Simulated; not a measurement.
The calculation used an electronic-structure code, DFT PBE, scalar-relativistic, plane waves, PAW. Settings: cutoff 420 eV, Γ-centred meshes spaced at most about 0.3 Å⁻¹, and about 0.25 Å⁻¹ or finer for metals (2π included), Gaussian smearing. No spin polarisation.

These are static total energies at zero pressure.

Two forms of Mg2NiTe3 were relaxed alike.

A.

```yaml
crystal:
  lattice:
    - [4.45255, 0.00000, 0.00000]
    - [-2.22627, 3.85602, 0.00000]
    - [0.00000, 0.00000, 22.92309]
  atoms:
    - { symbol: Mg, position: [0.66667, 0.33333, 0.27815] }
    - { symbol: Mg, position: [0.00000, 0.00000, 0.63567] }
    - { symbol: Mg, position: [0.00000, 0.00000, 0.36433] }
    - { symbol: Mg, position: [0.33333, 0.66667, 0.72185] }
    - { symbol: Ni, position: [0.33333, 0.66667, 0.95886] }
    - { symbol: Ni, position: [0.66667, 0.33333, 0.04115] }
    - { symbol: Te, position: [0.66667, 0.33333, 0.40608] }
    - { symbol: Te, position: [0.00000, 0.00000, 0.76361] }
    - { symbol: Te, position: [0.33333, 0.66667, 0.06615] }
    - { symbol: Te, position: [0.66667, 0.33333, 0.93385] }
    - { symbol: Te, position: [0.00000, 0.00000, 0.23639] }
    - { symbol: Te, position: [0.33333, 0.66667, 0.59392] }
```

B.

```yaml
crystal:
  lattice:
    - [7.20618, 0.00000, 0.00000]
    - [-3.60309, 6.24073, 0.00000]
    - [0.00000, 0.00000, 6.42454]
  atoms:
    - { symbol: Mg, position: [0.00000, 0.00000, 0.25000] }
    - { symbol: Mg, position: [0.33333, 0.66667, 0.25000] }
    - { symbol: Mg, position: [0.00000, 0.00000, 0.75000] }
    - { symbol: Mg, position: [0.66667, 0.33333, 0.75000] }
    - { symbol: Ni, position: [0.66667, 0.33333, 0.25000] }
    - { symbol: Ni, position: [0.33333, 0.66667, 0.75000] }
    - { symbol: Te, position: [0.00000, 0.34617, 0.00000] }
    - { symbol: Te, position: [0.65383, 0.65383, 0.00000] }
    - { symbol: Te, position: [0.34617, 0.00000, 0.00000] }
    - { symbol: Te, position: [0.34617, 0.34617, 0.50000] }
    - { symbol: Te, position: [0.00000, 0.65383, 0.50000] }
    - { symbol: Te, position: [0.65383, 0.00000, 0.50000] }
```

Problem. Which is lower in energy, and by how much?

Solution. A is lower, by 76 meV/atom. A has space group P-3m1 (No. 164), 32.8 Å³/atom and no gap on its mesh; B has Mg and Ni ordered on nickel arsenide sites, space group P6_322 (No. 182), 24.1 Å³/atom and no gap. Counting Te atoms around Mg and Ni (those within 1.25 times the shortest such distance or 1.15 times the sum of covalent radii, 1.27 where that leaves under three), A has Mg 4, Ni 4 and B has Mg 6, Ni 6. Both come from invented guesses. Shaken at random and relaxed again, A came back.

Weakly bound directions are ill-defined at this level, which has no dispersion term (P-3m1), and this can change margins and order among such cells. These runs have no spin–orbit coupling, which can matter for Te. Cells without such a test can be saddle points.
